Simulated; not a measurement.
Sr started on an O site in rocksalt SrO, 64 atoms, charge +2

All numbers come from an electronic-structure code (PAW, plane waves, no spin–orbit coupling) at the single k point (¼, ¼, ¼) without its symmetry partners. The atoms were relaxed with PBEsol in a fixed cell; other functionals are single points on those atoms unless said otherwise. The valence top and gap of the host come from its small cell on a dense mesh, with the band extrema sought between the mesh points, lined up by the mean potential, PBEsol gap 3.20 eV, HSE06 gap 4.79 eV. The charge correction uses an assumed dielectric constant of 14.5.

Relaxed structure:

```yaml
crystal:
  lattice:
    - [10.24549, 0.00000, 0.00000]
    - [0.00000, 10.24549, 0.00000]
    - [0.00000, 0.00000, 10.24549]
  atoms:
    - { symbol: O, position: [0.24986, 0.99980, 0.00023] }
    - { symbol: O, position: [0.24976, 0.99965, 0.50020] }
    - { symbol: O, position: [0.24992, 0.49976, 0.00072] }
    - { symbol: O, position: [0.74984, 0.99982, 0.00024] }
    - { symbol: O, position: [0.74994, 0.99981, 0.50023] }
    - { symbol: O, position: [0.74989, 0.49983, 0.00029] }
    - { symbol: O, position: [0.75018, 0.49972, 0.50058] }
    - { symbol: O, position: [0.00093, 0.25292, 0.00020] }
    - { symbol: O, position: [0.00116, 0.25107, 0.50020] }
    - { symbol: O, position: [0.00079, 0.74679, 0.00007] }
    - { symbol: O, position: [0.99928, 0.75056, 0.50009] }
    - { symbol: O, position: [0.49918, 0.25266, 0.00026] }
    - { symbol: O, position: [0.50088, 0.24909, 0.50027] }
    - { symbol: O, position: [0.49905, 0.74648, 0.00025] }
    - { symbol: O, position: [0.49924, 0.74862, 0.50023] }
    - { symbol: O, position: [0.00052, 0.00005, 0.25078] }
    - { symbol: O, position: [0.00058, 0.99989, 0.74956] }
    - { symbol: O, position: [0.00753, 0.49983, 0.25782] }
    - { symbol: O, position: [0.00801, 0.49973, 0.74208] }
    - { symbol: O, position: [0.49928, 0.99973, 0.25083] }
    - { symbol: O, position: [0.49925, 0.99969, 0.74953] }
    - { symbol: O, position: [0.49201, 0.49989, 0.25808] }
    - { symbol: O, position: [0.49163, 0.49988, 0.74185] }
    - { symbol: O, position: [0.24989, 0.25010, 0.25039] }
    - { symbol: O, position: [0.24994, 0.25023, 0.75013] }
    - { symbol: O, position: [0.25001, 0.74982, 0.25034] }
    - { symbol: O, position: [0.25011, 0.74961, 0.75034] }
    - { symbol: O, position: [0.75000, 0.25292, 0.25124] }
    - { symbol: O, position: [0.75005, 0.25296, 0.74953] }
    - { symbol: O, position: [0.74997, 0.74674, 0.25119] }
    - { symbol: O, position: [0.74995, 0.74682, 0.74942] }
    - { symbol: Sr, position: [0.25044, 0.49951, 0.50118] }
    - { symbol: Sr, position: [0.99807, 0.99990, 0.00015] }
    - { symbol: Sr, position: [0.99513, 0.99999, 0.50018] }
    - { symbol: Sr, position: [0.99410, 0.49986, 0.00037] }
    - { symbol: Sr, position: [0.97058, 0.50068, 0.50003] }
    - { symbol: Sr, position: [0.50179, 0.99983, 0.00017] }
    - { symbol: Sr, position: [0.50487, 0.99948, 0.50028] }
    - { symbol: Sr, position: [0.50576, 0.49981, 0.00047] }
    - { symbol: Sr, position: [0.52984, 0.49905, 0.49996] }
    - { symbol: Sr, position: [0.25001, 0.24271, 0.00049] }
    - { symbol: Sr, position: [0.25071, 0.22437, 0.50042] }
    - { symbol: Sr, position: [0.24986, 0.75686, 0.00029] }
    - { symbol: Sr, position: [0.24933, 0.77481, 0.50007] }
    - { symbol: Sr, position: [0.75005, 0.24672, 0.00017] }
    - { symbol: Sr, position: [0.75034, 0.24276, 0.50023] }
    - { symbol: Sr, position: [0.74985, 0.75289, 0.00015] }
    - { symbol: Sr, position: [0.74971, 0.75687, 0.50024] }
    - { symbol: Sr, position: [0.24994, 0.99985, 0.24537] }
    - { symbol: Sr, position: [0.24995, 0.99966, 0.75511] }
    - { symbol: Sr, position: [0.24987, 0.50002, 0.22115] }
    - { symbol: Sr, position: [0.24988, 0.49970, 0.78039] }
    - { symbol: Sr, position: [0.74993, 0.99978, 0.24840] }
    - { symbol: Sr, position: [0.74995, 0.99972, 0.75207] }
    - { symbol: Sr, position: [0.75006, 0.49978, 0.24433] }
    - { symbol: Sr, position: [0.75009, 0.49972, 0.75598] }
    - { symbol: Sr, position: [0.00141, 0.24940, 0.25164] }
    - { symbol: Sr, position: [0.00151, 0.24953, 0.74876] }
    - { symbol: Sr, position: [0.00123, 0.75043, 0.25164] }
    - { symbol: Sr, position: [0.00127, 0.75031, 0.74881] }
    - { symbol: Sr, position: [0.49866, 0.24931, 0.25167] }
    - { symbol: Sr, position: [0.49857, 0.24928, 0.74879] }
    - { symbol: Sr, position: [0.49839, 0.75019, 0.25148] }
    - { symbol: Sr, position: [0.49847, 0.75003, 0.74876] }
```

Chemical potentials μ are those of reference phases of the elements at zero temperature by the same functional (the usual solids, diamond for C, grey Sn, and the molecules H2, N2, O2, F2, Cl2, Br2 and S8).

| functional | E(defect) − E(host) − Σ nμ + q·E_VBM (eV) | monopole (eV) | alignment (eV) | formation energy at E_F = VBM (eV) | moment (μB) | wall time, shared host |
| --- | --- | --- | --- | --- | --- | --- |
| PBEsol | 8.00 | 0.55 | -0.06 | 8.49 | 2.0 | 12 s on NVIDIA GB300 (relaxation) |
| HSE06 | 7.12 | 0.55 | -0.05 | 7.62 | 2.0 | 50 s on NVIDIA GB300 |

Q: How does the monopole term follow by hand for this cubic cell?

A: q²·α·e²/(4πε₀)/(2εL) with the Madelung constant α = 2.837 and e²/4πε₀ = 14.40 eV·Å: 4 × 2.837 × 14.40 / (2 × 14.5 × 10.245) = 0.55 eV.

HSE06 one-electron levels near the gap (the ten most localised at most), from the host's valence top, not corrected for the charge's images:

```tsv
level (eV)	spin	filling	atoms sharing it	element of the atom with most weight
0.09	up	1.00	17.8	O
0.10	down	1.00	18.1	O
0.22	up	1.00	17.4	O
0.22	down	1.00	18.2	O
3.47	up	1.00	4.1	Sr
3.47	up	1.00	4.1	Sr
4.68	up	0.00	5.9	Sr
4.87	up	0.00	7.0	Sr
5.01	down	0.00	8.4	Sr
5.09	down	0.00	10.3	Sr
```

All elements are taken at their own reference at once; growth conditions shift these energies, within the limits that competing phases set.

One k point and a cell of this size can leave errors of several tenths of an eV in such numbers.
